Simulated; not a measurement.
# LuP: a sweep of the PAW cutoff

An exercise on one series of results from a longer session: the logs are not shown, and one member is left open.

Computed with an electronic-structure code (DFT, PBE, PAW with the program's default frozen-core files, scalar-relativistic, unless a step's input says otherwise).

2 further runs of the same task are left out: 1 that didn't finish, 1 set aside as unsound or not needed.

## The structure to begin with

It takes space group Fm-3m (No. 225, cubic). Conventional cell: a = 5.525 Å, b = 5.525 Å, c = 5.525 Å, α = 90.00°, β = 90.00°, γ = 90.00°. Lu (site symmetry m-3m) is surrounded by 6 P at 2.76 Å. P (site symmetry m-3m) has 6 Lu at 2.76 Å as nearest neighbours.

As a file:

```cif
data_structure
_symmetry_space_group_name_H-M 'P 1'
_symmetry_Int_Tables_number 1
_cell_length_a 3.9067
_cell_length_b 3.9067
_cell_length_c 3.9067
_cell_angle_alpha 60.000
_cell_angle_beta 60.000
_cell_angle_gamma 60.000
_cell_volume 42.16
loop_
_atom_site_label
_atom_site_type_symbol
_atom_site_fract_x
_atom_site_fract_y
_atom_site_fract_z
_atom_site_occupancy
Lu1 Lu 0.00000 0.00000 0.00000 1
P1 P 0.50000 0.50000 0.50000 1
```

The cell was relaxed by PAW from a hypothetical start (rocksalt type); it needn't be the stable phase of this composition.

Atoms are numbered in the order of the input: Lu1, P2.

The first run:

File input.yaml:

```yaml
crystal:
  lattice:
    - [0.0, 2.762472053, 2.762472053]
    - [2.762472053, 0.0, 2.762472053]
    - [2.762472053, 2.762472053, 0.0]
  atoms:
    - { symbol: Lu, position: [0.0, 0.0, 0.0] }
    - { symbol: P, position: [0.5, 0.5, 0.5] }
kpoints:
  mp_grid: { grid: [12, 12, 12] }
scf:
  occupations: { method: fermi_dirac, width: 0.05 }
hamiltonian:
  xc: pbe
  pseudopotentials: { kind: paw }
output:
  forces: true
  stress: true
  eigenvalues: true
  efg: { contact_densities: true }
  write_density: true
  write_potential: true
  elf: true
  volumetric_format: npy
basis:
  ecutwfc: 200
```

Started as:

```bash
$ dft run input.yaml --threads 1 --pin off --max-ram 2048MiB --backend cpu --events-out ev --progress --plain --runs-dir out
```

Among the steps run: With PAW files, cutoff 200 eV; With PAW files, cutoff 250 eV; With PAW files, cutoff 300 eV; With PAW files, cutoff 500 eV; With PAW files, cutoff 600 eV.

One of the session's tables, all rows but one given; the rest of the session is left out.

It belongs to the step «The sweep in one table». 

```
cutoff (eV)  pressure (GPa)
        200            2.20
        250            1.25
        300               ?
        500            0.00
        600           -0.01
```

Estimate the missing values for cutoff (eV) = 300.

Worked estimate for «pressure (GPa)». A straight line through the neighbours (250, 1.25) and (500, 0.00) gives 1.25 + (0.00 − 1.25) × (300 − 250) / (500 − 250) = 1.00; a parabola fitted to 4 rows on both sides gives 0.90.

**Answer.** pressure (GPa): 0.33. In «pressure (GPa)» the line misses by +0.67 and the parabola by +0.57. Between these rows the values bend or scatter more than so simple an estimate can follow.

Energies are those extrapolated to zero smearing.

Caveats from the session: Warnings in the runs' records: gradients without spin orbit, cutoff below recommended.

Cost: 5 timed runs behind this (inputs of 2 atoms) took 4.2 to 8.4 s of wall time each (median 5.3 s), on one thread of Arm Neoverse V1. The hosts were shared with other jobs. The program was a development build.
